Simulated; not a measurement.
# antiNiAs-structured SrTe: a workflow

The computed numbers are results of PBE, scalar-relativistic (no spin polarisation) in a plane-wave PAW code at 420 eV, 8×8×6 k-mesh, Gaussian smearing of 0.05 eV. The datasets are the program's generated set soft_2.

This is a trial structure: the heavier alkaline earths' oxides and chalcogenides take the rock-salt structure.

The start:

```yaml
crystal:
  lattice:
    - [4.96777, 0.00000, 0.00000]
    - [-2.48389, 4.30222, 0.00000]
    - [0.00000, 0.00000, 6.92386]
  atoms:
    - { symbol: Sr, position: [0.33333, 0.66667, 0.25000] }
    - { symbol: Sr, position: [0.66667, 0.33333, 0.75000] }
    - { symbol: Te, position: [0.00000, 0.00000, 0.00000] }
    - { symbol: Te, position: [0.00000, 0.00000, 0.50000] }
```

The steps in volume:

| run | level | k-mesh | kind | V (Å³/atom) | P (GPa) | E − E(final) (meV/atom) | gap on the mesh (eV) |
| --- | --- | --- | --- | --- | --- | --- | --- |
| 1 | PBE | 8×8×6 | cell and atoms relaxed | 38.21 | 0.0 | 0.0 | 1.45 |

The final structure (symmetry read at 0.01 Å). It takes space group P6_3/mmc (No. 194, hexagonal). The conventional cell has a = 4.618 Å, b = 4.618 Å, c = 8.276 Å, α = 90.00°, β = 90.00°, γ = 120.00°. Sr (site symmetry -6m2) is surrounded by 6 Te at 3.37 Å. Te (site symmetry -3m) is surrounded by 6 Sr at 3.37 Å. (Neighbours are counted to 15 % beyond the shortest distance.)

At the final geometry the gap, band path included, is 1.45 eV. The equation of state gives B0 = 31 GPa and B0′ = 4.1. The elastic tensor is positive definite (smallest eigenvalue 15.0 GPa). Against the elements' standard states, run alike and uncorrected, the formation energy is -1.64 eV/atom. The runs in the table took roughly 1.5 core-minutes.

**Reading the result.**

Formal charges Sr²⁺, Te²⁻ balance and leave closed shells on every ion, so a band insulator is expected, and the gap is 1.45 eV.

Shannon's ionic radii give a check on the bond lengths: Sr²⁺ with 6 neighbours 1.18 Å + Te²⁻ 2.21 Å = 3.39 Å against a computed mean of 3.37 Å. Sums and bonds agree within 3 %, so ion sizes set the bond lengths.

Bader charges against formal ones: Sr +1.43 (+2), Te −1.43 (−2). The cations give up 71 % of the formal charge; Bader charges stay under formal ones because the anions' density reaches into the cations' basins.

Semilocal functionals underestimate band gaps, commonly by a third or more. For elements this heavy, spin–orbit coupling would shift levels and gaps; it isn't included here.

Hardware used for the timed run behind this: 2 threads of Arm Neoverse V2. The host was shared, and the program was a development build.
